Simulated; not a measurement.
Theory: DFT PBE, scalar-relativistic, plane waves, PAW. The final run on the 8-atom cell used 420 eV, a Γ-centred 12×12×6 mesh, 0.10 eV smearing and no spin polarisation.

Formation energies are uncorrected and refer to the elements' standard structures at the same level (N₂ as a molecule).

Problem. Find a candidate tetragonal metal with formula HfTi3N4, with a formation energy near −1.68 eV/atom and about 10 Å³ per atom, in a cell of 8 atoms.

Solution. HfTi3N4, space group P4/mmm (No. 123). Hf has 6 N at 2.17–2.22 Å, 4 Hf at 3.07 Å and 8 Ti at 3.16 Å; around Ti on a site of symmetry 4/mmm lie 6 N at 2.12–2.17 Å; Ti on a site of symmetry 4mm has 1 N at 2.05 Å, 5 N at 2.17–2.29 Å, 8 Ti at 2.99–3.07 Å and 4 Hf at 3.16 Å; around N on a site of symmetry 4mm lie 5 Ti at 2.12–2.17 Å and 1 Hf at 2.22 Å; 2 more sites not described.

```cif
data_structure
_symmetry_space_group_name_H-M 'P4/mmm'
_symmetry_Int_Tables_number 123
_cell_length_a 3.0738
_cell_length_b 3.0738
_cell_length_c 8.6757
_cell_angle_alpha 90.000
_cell_angle_beta 90.000
_cell_angle_gamma 90.000
_cell_volume 81.97
loop_
_atom_site_label
_atom_site_type_symbol
_atom_site_symmetry_multiplicity
_atom_site_Wyckoff_symbol
_atom_site_fract_x
_atom_site_fract_y
_atom_site_fract_z
_atom_site_occupancy
Hf1 Hf 1 b 0.00000 0.00000 0.50000 1
Ti1 Ti 1 a 0.00000 0.00000 0.00000 1
Ti2 Ti 2 h 0.50000 0.50000 0.23626 1
N1 N 2 g 0.00000 0.00000 0.24421 1
N2 N 1 d 0.50000 0.50000 0.50000 1
N3 N 1 c 0.50000 0.50000 0.00000 1
```

| Quantity | Value |
| --- | --- |
| Volume per atom | 10.25 Å³ |
| Density | 7.66 g/cm³ |
| Energy over the elements | −1.68 eV/atom |
| Gap on the 12×12×6 mesh of the 8-atom cell | 0 eV (a metal) |

It was reached by relaxing an invented guess, and it needn't be the stable form of this composition. Other answers may fit too; this one was computed.

These runs have no spin–orbit coupling, which can matter for Hf. A structure relaxed within its symmetry needn't be a true minimum.

Wall time of the runs with 8 atoms in the input, where recorded: PBE single point, 1.8 min; PBE cell relaxation (2 runs), 4.1 to 6.5 min each. They ran on one thread of Intel Xeon at 2.5 GHz (Skylake/Cascade Lake). Launch command: `dft run input.yaml --threads 1 --pin off --max-ram 2560MiB --backend cpu --events-out ev --progress --plain --runs-dir out`. This isn't a like-for-like benchmark. The hosts were shared, so the times are rough. The program was a development build.
